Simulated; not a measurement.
TlBr (rocksalt), relaxed with r2SCAN, was run in a PAW code under altered settings. All numbers are computed, without spin polarisation but where a row says otherwise.

```
Tl Br
1.0
     0.00000    3.34072    3.34072
     3.34072    0.00000    3.34072
     3.34072    3.34072    0.00000
Tl Br
1 1
Direct
  0.00000 0.00000 0.00000
  0.50000 0.50000 0.50000
```

The base run's other keys:
```yaml
kpoints:
  mp_grid: { grid: [4, 4, 4] }
hamiltonian:
  xc: hse06
scf:
  occupations: { method: fixed }
  n_extra_bands: 4
```

It takes 11 iterations with 1459 plane waves at 420 eV and 8 k points, and leaves a mean stress of +0.65 GPa. The gap over this mesh is 2.863 eV. It ran on 4 threads of Arm Neoverse N1 (shared host).

Outcomes, with energy and stress as changes against the base:

| setting | outcome | ΔF (meV/atom) | Δ mean stress (GPa) | gap on the mesh (eV) | iterations | wall time |
| --- | --- | --- | --- | --- | --- | --- |
| PBE hybrid, exx coeff 0.35, omega 0.3 1/Å | converged | – | -0.1 | 2.897 | 11 | 12 s |
| hamiltonian.xc: cam_b3lyp | converged | – | +0.6 | 5.384 | 14 | 15 s |
| PBE hybrid, exx coeff 0.15, omega 0.3 1/Å | converged | – | 0.0 | 2.475 | 10 | 11 s |
| PBE hybrid, exx coeff 0.35, omega 0.2078 1/Å | converged | – | 0.0 | 3.150 | 11 | 12 s |
| PBE hybrid, exx coeff -0.2, omega 0.1 1/Å | refused | – | – | – | – | 0.04 s |
| scf.occupations: cold 0.05 | converged | 0.0 | 0.0 | 2.863 | 11 | 11 s |

A dash marks a value that wasn't obtained or can't be compared. Stress is positive in compression. The base took 11 s.

- PBE hybrid, exx coeff 0.35, omega 0.3 1/Å. That is 35 % exact exchange, screened with ω = 0.3 1/Å, against HSE06's 25 % screened at 0.208 1/Å. The mean stress moves by -0.1 GPa and the gap on the mesh by +0.034 eV (to 2.897). Totals of different functionals aren't comparable.
- hamiltonian.xc: cam_b3lyp. The mean stress moves by +0.6 GPa and the gap on the mesh by +2.521 eV (to 5.384). It's another functional on the same cell, so totals aren't comparable.
- PBE hybrid, exx coeff 0.15, omega 0.3 1/Å. That is 15 % exact exchange, screened with ω = 0.3 1/Å, against HSE06's 25 % screened at 0.208 1/Å. The mean stress moves by 0.0 GPa and the gap on the mesh by -0.387 eV (to 2.475). Totals of different functionals aren't comparable.
- PBE hybrid, exx coeff 0.35, omega 0.2078 1/Å. That is 35 % exact exchange, screened with ω = 0.2078 1/Å, against HSE06's 25 % screened at 0.208 1/Å. The mean stress moves by 0.0 GPa and the gap on the mesh by +0.288 eV (to 3.150). Totals of different functionals aren't comparable.
- PBE hybrid, exx coeff -0.2, omega 0.1 1/Å. The input is refused before any iteration. Error: invalid value for `hamiltonian.xc.exx.coeff`: must be finite and in (0, 1]; got -0.2

Within 1 meV an atom, 0.1 GPa and 0.005 eV of the base stay: scf.occupations: cold 0.05.

Spin-orbit coupling is left out; in compounds of Pb, Bi, Tl or Hg it can lower a gap by up to about 1 eV, split its edges or invert the bands.

The program warns that its thresholds are loose for a hybrid's stress.

The meshes of the hybrids are coarse, so their gaps aren't converged to the digits shown.
